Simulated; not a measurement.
Computed with an electronic-structure code, DFT PBE, scalar-relativistic, plane waves, PAW. Settings: cutoff 420 eV, Γ-centred meshes spaced at most about 0.3 Å⁻¹, and about 0.25 Å⁻¹ or finer for metals (2π included), Gaussian smearing. No spin polarisation in the final relaxations.

Temperature and zero-point effects are left out. All come from trial cells, and lower structures may exist.

Question: These unrelaxed guesses for TaP are each relaxed within their symmetry. Order them by the energy at which they end, lowest first.
A.

Space group P4/nmm:1 (No. 129). a = 3.655 Å, b = 3.655 Å, c = 5.360 Å, α = 90.00°, β = 90.00°, γ = 90.00°
```tsv
atom	site	symmetry	x	y	z
Ta	2a	-4m2	0.5000	0.5000	0.0000
P	2c	4mm	0.5000	0.0000	0.2321
```

B.

Space group F-43m (No. 216). a = 5.330 Å, b = 5.330 Å, c = 5.330 Å, α = 90.00°, β = 90.00°, γ = 90.00°
```
atom  site  symmetry       x       y       z
  Ta    4a      -43m  0.0000  0.0000  0.0000
   P    4c      -43m  0.2500  0.2500  0.2500
```

Answer: A (ends in P4/nmm, anti-litharge type, 0 meV/atom), B (ends in F-43m, zinc blende type, 185 meV/atom).

No dispersion correction is applied, so the spacing and binding between layers, chains or molecules are poorly described (P4/nmm), and this can change margins and order among such cells. Spin–orbit coupling, which can matter for Ta, is left out. Cells relaxed within their symmetry can be saddle points. The part of the Crystallography Open Database at hand lists TaP in space group No. 141, which no cell shown has. Some structure types and database cells were kept out of the candidates from the start, so a known form may be missing.

Timing: of two of the runs behind this (PBE cell relaxation; inputs of 2 to 4 atoms), the shorter took 36 s of wall time and the longer 96 s, on one thread of Arm Neoverse V1. Launch command: `dft run input.yaml --threads 1 --pin off --max-ram 2048MiB --backend cpu --events-out ev --progress --plain --runs-dir out`. The hosts were shared with other jobs. The program was a development build.
